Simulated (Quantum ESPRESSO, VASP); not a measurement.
Given: the input of a run of Quantum ESPRESSO 7.5 on ZnAs. The cell comes from a database or a generator and needn't be the stable form of this composition.

The input pw.in:

```
&CONTROL
  calculation = 'scf'
  prefix = 'pwscf'
  outdir = './tmp'
  pseudo_dir = './pseudo'
  tprnfor = .true.
  tstress = .true.
  disk_io = 'low'
/
&SYSTEM
  ibrav = 0
  nat = 2
  ntyp = 2
  ecutwfc = 55
  ecutrho = 440
  nbnd = 19
  occupations = 'smearing'
  smearing = 'fd'
  degauss = 0.00367493
/
&ELECTRONS
  conv_thr = 4d-10
  electron_maxstep = 120
  mixing_beta = 0.5
/
ATOMIC_SPECIES
Zn    65.3800 Zn_pbe_v1.uspp.F.UPF
As    74.9216 As.pbe-n-rrkjus_psl.0.2.UPF
CELL_PARAMETERS angstrom
   1.6700202600   -2.3949918400    0.0000000000
   1.6700202600    2.3949918400    0.0000000000
   0.0000000000    0.0000000000    4.6492346500
ATOMIC_POSITIONS crystal
Zn     0.5000000000    0.5000000000    0.5000000000
As     0.0000000000    0.0000000000    0.0000000000
K_POINTS automatic
10 10 6 0 0 0
```

pp_density.in

```
&INPUTPP
  prefix = 'pwscf'
  outdir = './tmp'
  filplot = 'density.dat'
  plot_num = 0
/
&PLOT
  nfile = 1
  filepp(1) = 'density.dat'
  iflag = 3
  output_format = 6
  fileout = 'density.cube'
/
```

pp_potential.in

```
&INPUTPP
  prefix = 'pwscf'
  outdir = './tmp'
  filplot = 'potential.dat'
  plot_num = 11
/
&PLOT
  nfile = 1
  filepp(1) = 'potential.dat'
  iflag = 3
  output_format = 6
  fileout = 'potential.cube'
/
```

Potentials or basis: SSSP 1.3 efficiency PBE.

Command:

```bash
$ OMP_NUM_THREADS=1 pw.x -in pw.in > pw.out
$ OMP_NUM_THREADS=1 pp.x -in pp_density.in > pp_density.out
$ OMP_NUM_THREADS=1 pp.x -in pp_potential.in > pp_potential.out
```

What does the same run look like in VASP 6.6.1? Potentials or basis there: PBE PAW files As, Zn, 520 eV.

As run (cutoffs and basis follow the program's own potentials, and thresholds, step limits or extra output files can differ):

INCAR

```
SYSTEM = ZnAs
PREC = Accurate
ENCUT = 520
EDIFF = 1E-7
ISMEAR = -1
SIGMA = 0.05
LREAL = .False.
LASPH = .True.
NELM = 60
ALGO = Normal
ISIF = 2
LWAVE = .False.
LCHARG = .False.
GGA = PE
NBANDS = 16
```

File KPOINTS:

```
regular mesh
0
Gamma
  10 10 6
  0 0 0
```

POSCAR

```
ZnAs
1.0
    1.6700202600     -2.3949918400      0.0000000000
    1.6700202600      2.3949918400      0.0000000000
    0.0000000000      0.0000000000      4.6492346500
Zn As
1 1
Direct
    0.5000000000      0.5000000000      0.5000000000
    0.0000000000      0.0000000000      0.0000000000
```

Potentials or basis: VASP PAW PBE potentials, release 64 (Zn, As).

Launch:

```bash
$ cat potpaw_PBE.64/Zn/POTCAR potpaw_PBE.64/As/POTCAR > POTCAR
$ mpirun -np 1 vasp_std > vasp.out
```

Both were run:

|  | Quantum ESPRESSO | VASP |
| --- | --- | --- |
| Pressure | -2.2 GPa | -2.0 GPa |

The potentials hold 25 and 17 valence electrons a cell.

Pressure is positive in compression.

Wall times: PBE single point in Quantum ESPRESSO, 35 s on one thread of Intel Xeon 6975P-C (Granite Rapids). The times give a sense of scale, and aren't a controlled comparison. The hosts were shared, so the times are rough.
